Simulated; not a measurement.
The elements of this relaxed trial crystal are hidden behind letters.

```
lattice vectors (Å)
   2.1359    1.2332    7.6584
  -2.1359    1.2332    7.6584
   0.0000   -2.4664    7.6584
fractional positions
X 0.3142 0.3142 0.3142
X 0.6858 0.6858 0.6858
Z 0.9161 0.9161 0.9161
Z 0.0839 0.0839 0.0839
Z 0.4459 0.4459 0.4459
Z 0.5541 0.5541 0.5541
Q 0.0000 0.0000 0.0000
```

Theory: DFT PBE, scalar-relativistic, plane waves, PAW. Settings of the last relaxation (7-atom cell): 420 eV, 12×12×12 k points, Gaussian smearing of 0.10 eV, no spin polarisation.

| Item | Value |
| --- | --- |
| Space group | R-3m (No. 166) |
| Conventional cell | a = 4.272 Å, c = 22.975 Å |
| Volume per atom | 17.29 Å³ |
| Density | 4.37 g/cm³ |
| Energy over the elements | 0.00 eV/atom |
| Gap on the 12×12×12 mesh of the 7-atom cell | 0 eV (a metal) |

Energies are uncorrected and count from the elements' standard states at the same level.

Q: X is an s-block element of period 2, Z is a p-block element of period 4 and Q is a p-block element of period 2. Which elements are they?

A: X = Li, Z = Ge, Q = N, so the formula is Li2Ge4N. Density times volume gives a mean mass of 4.37 × 17.29/1.6605 = 45.5 u per atom, and this set has 45.5 u. Among the elements that the hints allow, noble gases aside, only these give it. Li is surrounded by 3 N at 2.51 Å, 3 Li at 2.62 Å and 4 Ge at 2.88–3.03 Å; Ge on its first site is surrounded by 1 N at 1.93 Å, 3 Ge at 2.55 Å and 3 Li at 2.88 Å; N has 2 Ge at 1.93 Å and 6 Li at 2.51 Å; 1 more site not described.

Symmetry constrained the relaxation, so the result can be a saddle point. Another cell of the same search, in P4/mmm, lies 110 meV/atom lower, so this cell isn't the stable form at this level.

Timing: 3 of the runs behind this (PBE cell relaxation; inputs of 7 atoms) took 51 s to 5.5 min of wall time each, on one thread of Arm Neoverse V2. Launch command: `dft run input.yaml --threads 1 --pin off --max-ram 2560MiB --backend cpu --events-out ev --progress --plain --runs-dir out`. The hosts were shared, so the times are rough. The program was a development build.
